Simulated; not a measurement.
All numbers below come from DFT PBE, scalar-relativistic, plane waves, PAW. Cutoff 420 eV, Γ-centred meshes of about 0.25 Å⁻¹ or finer for metals and 0.3 Å⁻¹ for insulators (2π included), Gaussian smearing. No spin polarisation.

This relaxed SiB6 cell comes from a structure search over trial cells.

```yaml
crystal:
  lattice:
    - [2.92383, 1.68808, 2.49660]
    - [-2.92383, 1.68808, 2.49660]
    - [0.00000, -3.37615, 2.49660]
  atoms:
    - { symbol: Si, position: [0.12990, 0.12990, 0.12990] }
    - { symbol: B, position: [0.48817, 0.48817, 0.17839] }
    - { symbol: B, position: [0.47059, 0.47059, 0.77452] }
    - { symbol: B, position: [0.77452, 0.47059, 0.47059] }
    - { symbol: B, position: [0.17839, 0.48817, 0.48817] }
    - { symbol: B, position: [0.48817, 0.17839, 0.48817] }
    - { symbol: B, position: [0.47059, 0.77452, 0.47059] }
```

**Question.** Is this structure dynamically stable?

**Answer.** As far as tested, yes. The phonons on a 2×2×2 q mesh of the computed 7-atom cell show no imaginary mode. (Phonon run: 6×6×6 k mesh, Gaussian smearing of 0.10 eV.) After random moves of the atoms it relaxes back. The optical modes at Γ run from 143 to 1166 cm⁻¹. Si is surrounded by 3 B at 2.18 Å and 3 B at 2.49 Å; B on its first site is surrounded by 5 B at 1.70–1.81 Å and 1 Si at 2.18 Å; B on its second site has 5 B at 1.70–1.78 Å, 1 Si at 2.49 Å and 1 B at 2.50 Å. The phonon run warned that its eigensolver hadn't fully converged.

Phonons of metals hang on the k mesh and the smearing.

Wall times, where recorded: PBE cell relaxation (7 atoms), 12 s on one thread; PBE phonon run, 3.1 min on 3 threads. They ran on Intel Xeon at 2.7 GHz. Launch command of the longer: `dft run input.yaml --threads 3 --pin off --max-ram 7680MiB --backend cpu --events-out ev --progress --plain --runs-dir out`. This isn't a like-for-like benchmark. The hosts were shared with other jobs. The program was a development build.
